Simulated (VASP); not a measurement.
# Native point defects of SrCl2, part 4 of 17

Which native defect is cheapest in SrCl2, and how does that change with the growth condition? The start is a cell from a database of measured crystal structures.

VASP 6.6.1, plane waves and PAW; the level of theory is named at each step.

So far. Step 2 (The host at zero pressure): The run ended after 3 ionic steps, 0.009 eV below its first step, once forces and stress met EDIFFG = -0.02.

## Step 4: The supercell without the defect

Level of this step: PBE; plane waves and PAW (Sr_sv, Cl) (VASP).

System of this step: SrCl2. Symmetry: Fm-3m, No. 225, cubic system. Conventional cell: a = 7.049 Å, b = 7.049 Å, c = 7.049 Å, α = 90.00°, β = 90.00°, γ = 90.00°. Nearest to Sr lie 8 Cl at 3.05 Å. Nearest to Cl lie 4 Sr at 3.05 Å. Farther neighbours and most contacts between anions are not listed.

The same cell, mesh and cutoff without the defect give the energy to subtract and, in a gapped host, the band edges to count from, so that most errors cancel.

INCAR

```
SYSTEM = SrCl2
PREC = Normal
ENCUT = 300
EDIFF = 1E-05
NELM = 120
ISMEAR = 0
SIGMA = 0.05
LREAL = Auto
ALGO = Fast
GGA = PE
NBANDS = 176
LORBIT = 11
LWAVE = .FALSE.
LCHARG = .FALSE.
NCORE = 8
```

POSCAR

```
SrCl2
1.0
    0.0000000000      7.0486791072      7.0486791072
    7.0486791072      0.0000000000      7.0486791072
   10.5730186608     10.5730186608      0.0000000000
Sr Cl
12 24
Direct
    0.0000000000      0.0000000000      0.0000000000
    0.0000000000      0.0000000000      0.3333333333
    0.0000000000      0.0000000000      0.6666666667
    0.0000000000      0.5000000000      0.0000000000
    0.0000000000      0.5000000000      0.3333333333
    0.0000000000      0.5000000000      0.6666666667
    0.5000000000      0.0000000000      0.0000000000
    0.5000000000      0.0000000000      0.3333333333
    0.5000000000      0.0000000000      0.6666666667
    0.5000000000      0.5000000000      0.0000000000
    0.5000000000      0.5000000000      0.3333333333
    0.5000000000      0.5000000000      0.6666666667
    0.3750000000      0.3750000000      0.2500000000
    0.3750000000      0.3750000000      0.5833333333
    0.3750000000      0.3750000000      0.9166666667
    0.3750000000      0.8750000000      0.2500000000
    0.3750000000      0.8750000000      0.5833333333
    0.3750000000      0.8750000000      0.9166666667
    0.8750000000      0.3750000000      0.2500000000
    0.8750000000      0.3750000000      0.5833333333
    0.8750000000      0.3750000000      0.9166666667
    0.8750000000      0.8750000000      0.2500000000
    0.8750000000      0.8750000000      0.5833333333
    0.8750000000      0.8750000000      0.9166666667
    0.1250000000      0.1250000000      0.0833333333
    0.1250000000      0.1250000000      0.4166666667
    0.1250000000      0.1250000000      0.7500000000
    0.1250000000      0.6250000000      0.0833333333
    0.1250000000      0.6250000000      0.4166666667
    0.1250000000      0.6250000000      0.7500000000
    0.6250000000      0.1250000000      0.0833333333
    0.6250000000      0.1250000000      0.4166666667
    0.6250000000      0.1250000000      0.7500000000
    0.6250000000      0.6250000000      0.0833333333
    0.6250000000      0.6250000000      0.4166666667
    0.6250000000      0.6250000000      0.7500000000
```

KPOINTS

```
Automatic mesh
0
Gamma
2 2 1
0 0 0
```

PAW data sets: Sr_sv and Cl (PBE family, release 64).

Launch:

```
$ mpirun -np 8 vasp_std
```

The program printed:

```text
[banner, memory and clock lines left out]
running    8 mpi-ranks, on    1 nodes
 distrk:  each k-point on    8 cores,    1 groups
 distr:  one band on    8 cores,    1 groups

 POSCAR found type information on POSCAR SrCl
 POSCAR found :  2 types and      36 ions
 [... a notice as in an earlier step ...]

 LDA part: xc-table for (Slater+PW92), standard interpolation
|                                                                             |
|           W    W    AA    RRRRR   N    N  II  N    N   GGGG   !!!           |
|           W    W   A  A   R    R  NN   N  II  NN   N  G    G  !!!           |
|           W    W  A    A  R    R  N N  N  II  N N  N  G       !!!           |
|           W WW W  AAAAAA  RRRRR   N  N N  II  N  N N  G  GGG   !            |
|           WW  WW  A    A  R   R   N   NN  II  N   NN  G    G                |
|           W    W  A    A  R    R  N    N  II  N    N   GGGG   !!!           |
|                                                                             |
|     Your reciprocal lattice and k-lattice belong to different lattice       |
|     classes:                                                                |
|                                                                             |
|        The reciprocal lattice is body-centered orthorhombic,                |
|        whereas your k-lattice is base-centered monoclinic.                  |
|                                                                             |
|     Results are often still useful ...                                      |
|                                                                             |

 POSCAR, INCAR and KPOINTS ok, starting setup
 FFT: planning ... GRIDC
 FFT: planning ... GRID_SOFT
 FFT: planning ... GRID
 WAVECAR not read
 entering main loop
       N       E                     dE             d eps       ncg     rms          rms(c)
DAV:   1     0.180106169661E+04    0.18011E+04   -0.99963E+04  1072   0.955E+02
DAV:   2     0.239307555861E+02   -0.17771E+04   -0.17198E+04  1344   0.267E+02
DAV:   3    -0.149202025469E+03   -0.17313E+03   -0.17247E+03  1336   0.777E+01
DAV:   4    -0.156434077153E+03   -0.72321E+01   -0.72216E+01  1616   0.167E+01
DAV:   5    -0.156943704228E+03   -0.50963E+00   -0.50956E+00  1640   0.307E+00    0.422E+01
RMM:   6    -0.153152481160E+03    0.37912E+01   -0.86824E+00  1245   0.468E+00    0.252E+01
RMM:   7    -0.153552635234E+03   -0.40015E+00   -0.11885E+01  1339   0.535E+00    0.725E+00
RMM:   8    -0.153447304813E+03    0.10533E+00   -0.13572E+00  1351   0.215E+00    0.222E+00
RMM:   9    -0.153459921590E+03   -0.12617E-01   -0.28148E-01  1586   0.778E-01    0.178E+00
RMM:  10    -0.153465377379E+03   -0.54558E-02   -0.12304E-01  1493   0.572E-01    0.830E-01
RMM:  11    -0.153470378097E+03   -0.50007E-02   -0.36023E-02  1620   0.302E-01    0.604E-01
RMM:  12    -0.153471623937E+03   -0.12458E-02   -0.12578E-02  1975   0.141E-01    0.540E-01
RMM:  13    -0.153472223528E+03   -0.59959E-03   -0.55052E-03  2022   0.883E-02    0.642E-01
RMM:  14    -0.153473047878E+03   -0.82435E-03   -0.66807E-03  1553   0.147E-01    0.273E-01
RMM:  15    -0.153473221204E+03   -0.17333E-03   -0.21882E-03  1932   0.579E-02    0.114E-01
RMM:  16    -0.153473269447E+03   -0.48243E-04   -0.62237E-04  1858   0.366E-02    0.120E-01
RMM:  17    -0.153473275337E+03   -0.58894E-05   -0.46126E-04  1805   0.340E-02    0.635E-02
WARNING in EDDRMM: call to ZHEGV failed, returncode =   8  4     56
RMM:  18    -0.153473296328E+03   -0.20991E-04   -0.22467E-04  1480   0.199E-02    0.477E-02
RMM:  19    -0.153473304104E+03   -0.77767E-05   -0.83164E-05  1234   0.132E-02
   1 F= -.15347330E+03 E0= -.15347330E+03  d E =-.109701E-14
```

Elapsed: 36 s, on 8 MPI ranks of Intel Xeon Platinum 8488C (Sapphire Rapids), shared host; peak memory 1.2 GiB; 3.6 min of CPU time.

OUTCAR, selected parts (step 4):

```text
  LATTYP: Found a face centered orthorhombic cell.
 ALAT       =     9.9683375902
 B/A-ratio  =     1.7320508076
 C/A-ratio  =     2.4494897428

 Subroutine GETGRP returns: Found  4 space group operations
 (whereof  4 operations were pure point group operations)

The static configuration has the point symmetry C_2h.

 Found      3 irreducible k-points:

   k-points           NKPTS =      3   k-points in BZ     NKDIM =      3   number of bands    NBANDS=    176

   dimension x,y,z NGX =    42 NGY =   42 NGZ =   64
   dimension x,y,z NGXF=    84 NGYF=   84 NGZF=  128

   ENCUT  =  300.0 eV  22.05 Ry    4.70 a.u.  14.08 14.08 21.12*2*pi/ulx,y,z

   NELECT =     288.0000    total number of electrons

 E-fermi :   0.2282

 k-point     1 :       0.0000    0.0000    0.0000
  band No.  band energies     occupation
    ...
    140      -0.2573      2.00000
    141      -0.2573      2.00000
    142      -0.2573      2.00000
    143      -0.2573      2.00000
    144      -0.0433      2.00000
    145       5.1713      0.00000
    146       5.4730      0.00000
    147       5.7708      0.00000
    148       5.7708      0.00000
    149       5.7708      0.00000
    ...

 k-point     2 :       0.5000    0.0000    0.0000
  band No.  band energies     occupation
    ...
    140      -0.3481      2.00000
    141      -0.3059      2.00000
    142      -0.3059      2.00000
    143      -0.1834      2.00000
    144      -0.1834      2.00000
    145       5.9438      0.00000
    146       5.9438      0.00000
    147       6.0433      0.00000
    148       6.0434      0.00000
    149       6.0957      0.00000
    ...

  Total       -2.0192359     -2.0192359     -1.9926451      0.0322926      0.0613165      0.0613168
  in kB       -3.0793083     -3.0793083     -3.0387576      0.0492457      0.0935069      0.0935073
  external PRESSURE =      -3.0657914 kB  Pullay stress =       0.0000000 kB

  energy-cutoff  :      300.00
  volume of cell :     1050.62
      direct lattice vectors                 reciprocal lattice vectors
     0.000000000  7.048679107  7.048679107    -0.070935276  0.070935276  0.070935276
     7.048679107  0.000000000  7.048679107     0.070935276 -0.070935276  0.070935276
    10.573018661 10.573018661  0.000000000     0.047290184  0.047290184 -0.047290184

 POSITION                                       TOTAL-FORCE (eV/Angst)
 -----------------------------------------------------------------------------------
      0.00000      0.00000      0.00000         0.000000      0.000000     -0.000000
      3.52434      3.52434      0.00000         0.000000      0.000000     -0.000000
      7.04868      7.04868      0.00000         0.000000      0.000000     -0.000000
      3.52434      0.00000      3.52434         0.000000      0.000000     -0.000000
      7.04868      3.52434      3.52434         0.000000      0.000000     -0.000000
     10.57302      7.04868      3.52434         0.000000      0.000000     -0.000000
      0.00000      3.52434      3.52434         0.000000      0.000000     -0.000000
      3.52434      7.04868      3.52434         0.000000      0.000000     -0.000000
      7.04868     10.57302      3.52434         0.000000      0.000000     -0.000000
      3.52434      3.52434      7.04868         0.000000      0.000000     -0.000000
      7.04868      7.04868      7.04868         0.000000      0.000000     -0.000000
     10.57302     10.57302      7.04868         0.000000      0.000000     -0.000000
      5.28651      5.28651      5.28651        -0.001660     -0.001660      0.003425
      8.81085      8.81085      5.28651        -0.001660     -0.001660      0.003425
     12.33519     12.33519      5.28651        -0.001660     -0.001660      0.003425
      8.81085      5.28651      8.81085        -0.001660     -0.001660      0.003425
     12.33519      8.81085      8.81085        -0.001660     -0.001660      0.003425
     15.85953     12.33519      8.81085        -0.001660     -0.001660      0.003425
      5.28651      8.81085      8.81085        -0.001660     -0.001660      0.003425
      8.81085     12.33519      8.81085        -0.001660     -0.001660      0.003425
     12.33519     15.85953      8.81085        -0.001660     -0.001660      0.003425
      8.81085      8.81085     12.33519        -0.001660     -0.001660      0.003425
     12.33519     12.33519     12.33519        -0.001660     -0.001660      0.003425
     15.85953     15.85953     12.33519        -0.001660     -0.001660      0.003425
      1.76217      1.76217      1.76217         0.001660      0.001660     -0.003425
      5.28651      5.28651      1.76217         0.001660      0.001660     -0.003425
      8.81085      8.81085      1.76217         0.001660      0.001660     -0.003425
      5.28651      1.76217      5.28651         0.001660      0.001660     -0.003425
      8.81085      5.28651      5.28651         0.001660      0.001660     -0.003425
     12.33519      8.81085      5.28651         0.001660      0.001660     -0.003425
      1.76217      5.28651      5.28651         0.001660      0.001660     -0.003425
      5.28651      8.81085      5.28651         0.001660      0.001660     -0.003425
      8.81085     12.33519      5.28651         0.001660      0.001660     -0.003425
      5.28651      5.28651      8.81085         0.001660      0.001660     -0.003425
      8.81085      8.81085      8.81085         0.001660      0.001660     -0.003425
     12.33519     12.33519      8.81085         0.001660      0.001660     -0.003425
 -----------------------------------------------------------------------------------
    total drift:                                0.000000      0.000000      0.000000

  FREE ENERGIE OF THE ION-ELECTRON SYSTEM (eV)
  ---------------------------------------------------
  free  energy   TOTEN  =      -153.4733041043 eV

  energy  without entropy=     -153.4733041043  energy(sigma->0) =     -153.47330410

 total charge
# of ion       s       p       d       tot
------------------------------------------
    1        1.994   5.760   0.143   7.898
    2        1.994   5.760   0.143   7.898
    3        1.994   5.760   0.143   7.898
    4        1.994   5.760   0.143   7.898
    5        1.994   5.760   0.143   7.898
    6        1.994   5.760   0.143   7.898
    7        1.994   5.760   0.143   7.898
    8        1.994   5.760   0.143   7.898
    9        1.994   5.760   0.143   7.898
   10        1.994   5.760   0.143   7.898
   11        1.994   5.760   0.143   7.898
   12        1.994   5.760   0.143   7.898
   13        1.591   3.582   0.000   5.173
   14        1.591   3.582   0.000   5.173
   15        1.591   3.582   0.000   5.173
   16        1.591   3.582   0.000   5.173
   17        1.591   3.582   0.000   5.173
   18        1.591   3.582   0.000   5.173
   19        1.591   3.582   0.000   5.173
   20        1.591   3.582   0.000   5.173
   21        1.591   3.582   0.000   5.173
   22        1.591   3.582   0.000   5.173
   23        1.591   3.582   0.000   5.173
   24        1.591   3.582   0.000   5.173
   25        1.591   3.582   0.000   5.173
   26        1.591   3.582   0.000   5.173
   27        1.591   3.582   0.000   5.173
   28        1.591   3.582   0.000   5.173
   29        1.591   3.582   0.000   5.173
   30        1.591   3.582   0.000   5.173
   31        1.591   3.582   0.000   5.173
   32        1.591   3.582   0.000   5.173
   33        1.591   3.582   0.000   5.173
   34        1.591   3.582   0.000   5.173
   35        1.591   3.582   0.000   5.173
   36        1.591   3.582   0.000   5.173
--------------------------------------------------
tot         62.112 155.099   1.719 218.929

[... 4 further parts left out ...]
```

This step gave:

```
electronic cycles   : 19
electrons           : 288
free energy (TOTEN) : -153.4733 eV
Fermi energy        : 0.2282 eV
```

No direct gap is given, since this cell folds other wave vectors onto the zone centre.

The perfect cell has a gap of 5.21 eV on this mesh, with its valence-band top at -0.043 eV, and charged states follow.

[end of part 4 of 17]

[Lines on the potential files, build, host, timing and source positions are cut from VASP's logs without a mark.]

[Logs are printed without paths, hosts, clocks, repeated set-up lines and the standing remarks that a program may print on its own settings, such as how far it seeks lower states.]

[Hosts, paths, dates, database ids (printed as entryN), source tags and the programs' standing remarks are cut or masked in the printed files.]

[In band tables of VASP the shares of atoms and orbitals are scaled to a sum of 1 inside the atoms' spheres.]

[Runs that stopped without an error message from VASP are left out.]
